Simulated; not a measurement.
**Al2GaP3: competing structures**

These are results of DFT PBE, scalar-relativistic, plane waves, PAW, not measurements. Settings: cutoff 420 eV, Γ-centred meshes spaced at most about 0.3 Å⁻¹ (2π included), Gaussian smearing. No spin polarisation.

Formation energies are uncorrected and refer to the elements' standard structures at the same level. The references include black phosphorus.

These are static total energies at zero pressure. Larger cells and other orderings weren't all tried, so the list isn't exhaustive. Kohn–Sham gaps at this level usually fall short of measured ones. The reference form of P is held partly by dispersion forces, which this level lacks.

Invented guesses were relaxed alike, and ends that match in structure were merged. ΔE counts from the first row. Coordination counts P atoms around Al and Ga (those within 1.25 times the shortest such distance or 1.15 times the sum of covalent radii). The ends were matched against large subsets of the Crystallography Open Database and the Materials Project, so a missing match doesn't prove that a structure is unreported.

```csv
#,reached from,type and space group,atoms,Å³/atom,coordination,ΔE (meV/atom),gap on mesh (eV),in databases,checks
1,Al and Ga ordered on zinc blende sites,P3m1 (No. 156),6,20.9,"Al 4, Ga 4",0,1.61,no match,no imaginary mode on a 2×2×1 q mesh
2,Al and Ga ordered on zinc blende sites,I-4m2 (No. 119),6,20.9,"Al 4, Ga 4",1,1.64,no match,-
3,a cell proposed by chemical analogy,Cc (No. 9),12,20.9,"Al 4, Ga 4",1,1.66,no match,-
4,a cell proposed by chemical analogy,Imm2 (No. 44),6,20.9,"Al 4, Ga 4",1,1.65,no match,-
5,Al and Ga ordered on wurtzite sites,P6_3mc (No. 186),12,20.9,"Al 4, Ga 4",6,1.52,no match,-
6,a cell proposed by chemical analogy,Cmc2_1 (No. 36),12,20.9,"Al 4, Ga 4",7,1.71,no match,-
```

The first two are tied within the noise. The first: Space group P3m1 (No. 156), trigonal, a = 3.895 Å, c = 9.538 Å. Al on its first site is surrounded by 4 P at 2.38–2.39 Å; Al on its second site is surrounded by 4 P at 2.38 Å; Ga is surrounded by 4 P at 2.39 Å; around P on its first site lie 3 Al at 2.38 Å and 1 Ga at 2.39 Å; P on its second site is surrounded by 1 Al at 2.38 Å and 3 Ga at 2.39 Å; 1 more site not described. Its energy over the elements is −0.565 eV/atom. Whether it is stable depends on the other phases of the system, which aren't compared here. An observed structure of this formula, if there is one, may be missing.

```cif
data_structure
_symmetry_space_group_name_H-M 'P3m1'
_symmetry_Int_Tables_number 156
_cell_length_a 3.8949
_cell_length_b 3.8949
_cell_length_c 9.5377
_cell_angle_alpha 90.000
_cell_angle_beta 90.000
_cell_angle_gamma 120.000
_cell_volume 125.30
loop_
_atom_site_label
_atom_site_type_symbol
_atom_site_symmetry_multiplicity
_atom_site_Wyckoff_symbol
_atom_site_fract_x
_atom_site_fract_y
_atom_site_fract_z
_atom_site_occupancy
Al1 Al 1 b 0.33333 0.66667 0.33315 1
Al2 Al 1 c 0.66667 0.33333 0.66654 1
Ga1 Ga 1 a 0.00000 0.00000 0.00014 1
P1 P 1 a 0.00000 0.00000 0.25054 1
P2 P 1 c 0.66667 0.33333 0.91618 1
P3 P 1 b 0.33333 0.66667 0.58345 1
```

The second: Space group I-4m2 (No. 119), tetragonal, a = 3.896 Å, c = 16.512 Å. Al has 4 P at 2.38 Å; Ga has 4 P at 2.39 Å; around P on a site of symmetry 2mm lie 2 Al at 2.38 Å and 2 Ga at 2.39 Å; P on a site of symmetry -4m2 has 4 Al at 2.38 Å. Counting P atoms around Al and Ga, the first and the second both have Al 4, Ga 4. Shaken at random and relaxed again, row 2 came back. Cells without such a test can be saddle points.

```cif
data_structure
_symmetry_space_group_name_H-M 'I-4m2'
_symmetry_Int_Tables_number 119
_cell_length_a 3.8959
_cell_length_b 3.8959
_cell_length_c 16.5121
_cell_angle_alpha 90.000
_cell_angle_beta 90.000
_cell_angle_gamma 90.000
_cell_volume 250.62
loop_
_atom_site_label
_atom_site_type_symbol
_atom_site_symmetry_multiplicity
_atom_site_Wyckoff_symbol
_atom_site_fract_x
_atom_site_fract_y
_atom_site_fract_z
_atom_site_occupancy
Al1 Al 4 e 0.00000 0.00000 0.33333 1
Ga1 Ga 2 a 0.00000 0.00000 0.00000 1
P1 P 4 f 0.00000 0.50000 0.41631 1
P2 P 2 d 0.50000 0.00000 0.25000 1
```
